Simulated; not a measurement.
**YbN: what relativity and spin–orbit coupling change**

```
Yb N
1.0
     0.00000    2.40047    2.40047
     2.40047    0.00000    2.40047
     2.40047    2.40047    0.00000
Yb N
1 1
Cartesian
  0.0000 0.0000 0.0000
  2.4005 2.4005 2.4005
```

Atom numbers follow the list: Yb1, N2.

Conventional cell: a = 4.801 Å, b = 4.801 Å, c = 4.801 Å, α = 90.00°, β = 90.00°, γ = 90.00°. Yb (atom 1) has 6 N at 2.40 Å as nearest neighbours. N (atom 2) has 6 Yb at 2.40 Å as nearest neighbours.

The structure comes from a relaxation in the same program, started in the rocksalt type, and has space group Fm-3m. Whether it is a known phase or the ground state wasn't checked.

Where the f shell is localised, expect the real compound to differ from this run without U.

One fixed cell is solved with PBE by full-potential LAPW under different relativistic treatments. Pressure is positive in compression.

Sampling and basis: a Γ-centred 14×14×14 k mesh, Fermi–Dirac smearing of 0.08 eV, basis error target 0.25 meV/atom, no spin polarisation.

| setting | P (GPa) |
| --- | --- |
| scalar-relativistic | 0.03 |
| non-relativistic | 21.07 |
| with spin–orbit coupling | ? |
| scalar-relativistic, point nuclei | 0.02 |
| scalar-relativistic, inner shells corrected to Dirac | ? |

Q: Fill in "P (GPa)" for the row "scalar-relativistic, inner shells corrected to Dirac".

A: 0.08.

Q: Give the missing entry: row "with spin–orbit coupling", column "P (GPa)".

A: -0.58.

Time and hardware: 5 timed runs behind this (inputs of 2 atoms) needed 46 s to 9.7 min of wall time each (median 50 s), on one thread of Arm Neoverse V2 (where recorded). Some hosts were shared with other jobs. The program was a development build.
